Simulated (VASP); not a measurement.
# BP: GW0 in imaginary time, energies updated in G on PBE

BP, F-43m (no. 216), 2 atoms in the cell. PBE, GW; PAW potentials P_GW, B_GW (PBE set).

GW scheme: evGW0 low-scaling; Iterations: 4; Orbital cutoff (eV): 400; Response cutoff (eV): 150; Empty bands, in units of the plane waves under the response cutoff: 0.8; Frequency points: 12.

## Input

INCAR.step1:
```
ALGO     = Normal         # electronic algorithm
EDIFF    = 1E-8           # SCF threshold, eV
ENCUT    = 400            # plane-wave cutoff, eV
GGA      = PE             # functional
ISMEAR   = 0              # smearing method
LASPH    = True           # aspherical terms in the spheres
LCHARG   = False          # write CHGCAR
LREAL    = False          # projectors in reciprocal space
LWAVE    = True           # write WAVECAR
NELM     = 150            # most SCF steps
PREC     = Accurate       # precision mode
SIGMA    = 0.05           # smearing width, eV
```

INCAR.step2, as INCAR.step1 but for:
```
- ALGO = Normal
- NELM = 150
+ ALGO = Exact
+ ISTART = 1
+ LOPTICS = True
+ NBANDS = 80
+ NELM = 1
```

INCAR.step3, as INCAR.step2 but for:
```
- ALGO = Exact
- EDIFF = 1E-8
- LOPTICS = True
- LWAVE = True
- NELM = 1
+ ALGO = EVGW0R
+ ENCUTGW = 150
+ LFOCKSTD = True
+ LWAVE = False
+ MAXMEM = 1800
+ NBANDSGW = 8
+ NELMGW = 4
+ NOMEGA = 12
+ PRECFOCK = Low
```

KPOINTS:
```
Automatic mesh
0
Gamma
  4 4 4
  0 0 0
```

POSCAR:
```
BP
1.0
    0.0000000000      2.2690000000      2.2690000000
    2.2690000000      0.0000000000      2.2690000000
    2.2690000000      2.2690000000      0.0000000000
P B
1 1
Direct
    0.7500000000      0.7500000000      0.7500000000
    0.0000000000      0.0000000000      0.0000000000
```

Commands (each step's output is kept before the next begins):
```
cat potpaw_PBE.64/P_GW/POTCAR potpaw_PBE.64/B_GW/POTCAR > POTCAR
cp INCAR.step1 INCAR
mpirun -np 4 vasp_std > vasp.out
cp INCAR.step2 INCAR
mpirun -np 4 vasp_std > vasp.out
cp INCAR.step3 INCAR
mpirun -np 4 vasp_std > vasp.out
```

## Result

- Quasiparticle gap on the mesh (eV): 2.01
- Gap of the starting point on the mesh (eV): 1.32
- Quasiparticle gap at the zone centre (eV): 4.37
- Starting gap at the zone centre (eV): 3.39
- Correction of the gap between the band edges on the mesh (eV): 0.69
- Shift of the valence top (eV): -0.55
- Shift of the conduction bottom (eV): 0.14
- Z of the valence top at the zone centre: 0.79

Levels near the gap:

| k point | band | start (eV) | quasiparticle (eV) |
|---|---|---|---|
| 0 0 0 | 1 | -8.30 | -9.29 |
| 0 0 0 | 2 | 7.17 | 6.62 |
| 0 0 0 | 3 | 7.17 | 6.62 |
| 0 0 0 | 4 | 7.17 | 6.62 |
| 0 0 0 | 5 | 10.56 | 10.99 |
| 0 0 0 | 6 | 10.56 | 10.99 |
| 0 0 0 | 7 | 10.56 | 10.99 |
| 0 0 0 | 8 | 14.55 | 14.95 |
| 0.5 0.5 0 | 1 | -3.44 | -4.32 |
| 0.5 0.5 0 | 2 | -1.42 | -2.43 |
| 0.5 0.5 0 | 3 | 3.05 | 2.29 |
| 0.5 0.5 0 | 4 | 3.05 | 2.29 |
| 0.5 0.5 0 | 5 | 8.49 | 8.63 |
| 0.5 0.5 0 | 6 | 8.81 | 8.98 |
| 0.5 0.5 0 | 7 | 19.25 | 19.96 |
| 0.5 0.5 0 | 8 | 19.25 | 19.96 |

Gap by iteration:

| iteration | gap (eV) |
|---|---|
| 1 | 1.93 |
| 2 | 2.00 |
| 3 | 2.01 |
| 4 | 2.01 |

VASP 6.6.1 took 182 s on 4 cores (Intel Xeon 6975P-C (Granite Rapids)), a shared host.
